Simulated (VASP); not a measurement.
BaPb:

```
CELL_PARAMETERS angstrom
0.00000 3.61849 3.61849
3.61849 0.00000 3.61849
3.61849 3.61849 0.00000
ATOMIC_POSITIONS crystal
Ba 0.00000 0.00000 0.00000
Pb 0.50000 0.50000 0.50000
```

The cell was built by a generator and needn't be a form met in nature.

- Program: VASP 6.6.1
- Task: relaxation of cell and atoms
- Functional: LDA
- Potentials or basis: VASP PAW LDA potentials, release 64 (Ba_sv, Pb_d)
- Cutoff: 600 eV
- k mesh: 5 × 5 × 5
- Occupations: fermi-dirac, width 0.05 eV
- Spin: spin-orbit coupling, no magnetisation

At the start: pressure -2.1 GPa; volume 47.38 Å³/atom.

Question: How do energy, volume and symmetry change on relaxing?

Answer: Over 5 steps the energy falls by 32.1 meV/atom and the volume is 42.78 Å³/atom (-9.7 %); space group Fm-3m (No. 225, to 0.05 Å).

The path:
| step | energy change (eV) | largest force (eV/Å) | pressure (GPa) | volume (Å³) |
| --- | --- | --- | --- | --- |
| 1 | 0.0000 | 0.0000 | -2.05 | 94.76 |
| 2 | -0.0631 | 0.0000 | -0.22 | 86.68 |
| 3 | -0.0640 | 0.0000 | -0.13 | 86.02 |
| 4 | -0.0634 | 0.0000 | 0.25 | 84.72 |
| 5 | -0.0641 | 0.0000 | 0.02 | 85.57 |

Final structure:
```yaml
crystal:
  lattice:
    - [0.00000, 3.49750, 3.49750]
    - [3.49750, 0.00000, 3.49750]
    - [3.49750, 3.49750, 0.00000]
  atoms:
    - { symbol: Ba, position: [0.00000, 0.00000, 0.00000] }
    - { symbol: Pb, position: [0.50000, 0.50000, 0.50000] }
```

Timing: the LDA cell relaxation with spin-orbit coupling behind this (2 atoms in its input) needed 19 min (wall time) on one MPI rank of Intel Xeon Platinum 8375C (Ice Lake). The command was `mpirun -np 1 vasp_ncl > vasp.out`. The host was shared with other jobs.
